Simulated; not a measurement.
An input:

```yaml
crystal:
  lattice:
    - [-1.786323551, 1.786323551, 1.786323551]
    - [1.786323551, -1.786323551, 1.786323551]
    - [1.786323551, 1.786323551, -1.786323551]
  atoms:
    - { symbol: Ga, position: [0.0, 0.0, 0.0] }
hamiltonian:
  xc: blyp
  pseudopotentials:
    kind: paw
    paw:
      Ga: "pseudopotentials/Ga.paw"
basis:
  ecutwfc: 420
  fft_grid_basis: typed
kpoints:
  mp_grid: { grid: [14, 14, 14], shift: [0, 0, 0] }
magnetization:
  spin_polarized: false
scf:
  occupations: { method: fermi_dirac, width: 0.1 }
  lower_state_search: "off"
output:
  stress: true
```

and its output:

```
Engine: dft, x86_64-unknown-linux-gnu
Pseudopotentials: kind: paw
Pseudopotential: Ga, paw, valence charge 13, recommended cutoff 420 eV (normal) 
Functional definition: BLYP
  parameter beta = 0.0042
  parameter a = 0.04918
  parameter b = 0.132
  parameter c = 0.2533
  parameter d = 0.349
  exchange = b88_x(beta = beta)
  correlation = lyp_c(a = a, b = b, c = c, d = d)
Crystal: 1 atoms, lattice volume = 22.800 Å³
Basis set: ecut = 420 eV, 429 PW (Γ), exchange–correlation on 48×48×48 points (8 copies of the dense FFT grid, shifted against one another)
Bands: 11, of which v1, the nominal top of the filled ones, is band 7 counted from 1 (6 counted from 0)
Symmetry: 48 space group operations
Space group: Im-3m (ITA 229), of the structure as read, at distance tolerance 2.8e-5 Å
k-points: 104 of 2744
Non-local potential: Ga, projectors of the file, l = 0: 2, l = 1: 2, l = 2: 3, l = 3: 1
PAW form: soft (Blöchl's): semilocal exchange-correlation on the pseudo side does not see the compensation charge
PAW frozen core: Ga, regenerated for the run's functional, and the local potential with it (the file was generated under x = pbe(κ = 0.804, μ = 0.2195149727645171), c = pbe(β = 0.06672455060314922))
PAW one-centre angular grid: Ga, 590 points (default); XC on 64 Gauss nodes
Initial density: superposition of atomic densities (neutral atoms: chi_scale 0, normalization atom), corrected by the library's trained network
Initial wavefunctions: pseudopotential atomic-orbital guess
Functional: x = b88, c = lyp
SCF iter   1: F=—  HF=-3792.775636 eV  |F-HF|=—  |Δ(HF+E_count)|=         —  Δρ=7.55e-3  dr2=8.38e-3  ethr=1.77e-3  ⟨swp⟩=5.2  Hψ=6710  notcnv=0
SCF iter   2: F=—  HF=-3792.774520 eV  |F-HF|=—  |Δ(HF+E_count)|=   1.12e-3  Δρ=3.93e-3  dr2=1.83e-3  ethr=6.45e-5  ⟨swp⟩=1.0  Hψ=1977  notcnv=0
SCF iter   3: F=—  HF=-3792.774656 eV  |F-HF|=—  |Δ(HF+E_count)|=   1.36e-4  Δρ=8.19e-4  dr2=9.10e-5  ethr=1.41e-5  ⟨swp⟩=2.0  Hψ=1786  notcnv=0  defer=1
SCF iter   4: F=—  HF=-3792.774544 eV  |F-HF|=—  |Δ(HF+E_count)|=   1.12e-4  Δρ=1.05e-4  dr2=1.38e-6  ethr=7.00e-7  ⟨swp⟩=2.0  Hψ=1797  notcnv=0
SCF iter   5: F=—  HF=-3792.774548 eV  |F-HF|=—  |Δ(HF+E_count)|=   3.10e-6  Δρ=5.57e-5  dr2=4.22e-7  ethr=1.06e-8  ⟨swp⟩=2.0  Hψ=1816  notcnv=0
SCF iter   6: F=-3792.774547 eV  HF=-3792.774547 eV  |F-HF|=8.61e-9  |Δ(HF+E_count)|=   6.14e-8  Δρ=6.48e-6  dr2=5.26e-9  ethr=7.69e-10  ⟨swp⟩=2.6  Hψ=4230  notcnv=0
SCF 1 converged in 6 iterations: F = -3792.774547 eV  dr2 = 5.26e-9
SCF converged after 6 iterations
Free energy (F): -3792.774547 eV
Harris-Foulkes:  -3792.774547 eV  (|F-HF|=8.61e-9)
Internal energy: -3792.757644 eV  (E = F + TS)
E sigma→0 (E₀):  -3792.766096 eV
Entropy (-TS):   -0.016903 eV (-16.903 meV/atom)
Fermi energy:    7.816445 eV
--- Per-component energies (eV) ---
  E_band       = -58.960300
  E_kinetic    = 113.878760
  E_local      = -1909.750467  (includes V_loc(G=0)·N_el)
  E_nonlocal   = 416.102396
  E_hartree    = 889.058009
  E_xc         = -68.149990
  E_vxc        = -56.113941  (∫ρ·V_xc dr)
  E_paw        = -1994.464382  (= ΣΔE_a)
  E_vpaw       = -401.188603  (= ΣTr[D̂ρ^β])
  E_aug_tail   = -0.000125  (compensation charges beyond the density's cutoff)
  E_ewald      = -1239.447982
  E_core_change = 0.016136  (= ΣΔE_core)
  E_smearing   = -0.016903  (= −TS)
  E_closure    = -0.000000  (closes the sum)
  Σ components = -3792.774547   (vs F -3792.774547, Δ=0.00e0)
--- Stress (GPa, compression-positive) ---
       -0.926503      -0.000000      -0.000000
        0.000000      -0.926503       0.000000
        0.000000      -0.000000      -0.926503
  P = ⅓ Tr σ = -0.9265 GPa (-9.265 kbar)
```

Command:

```sh
dft run input.yaml --threads 2 --pin off --max-ram 5120MiB --backend cpu --events-out ev --progress --plain --runs-dir out
```

On 2 threads of Intel(R) Xeon(R) Platinum 8488C (Sapphire Rapids) (shared host) this took about 1 s of wall time and 1.6 s of CPU time.
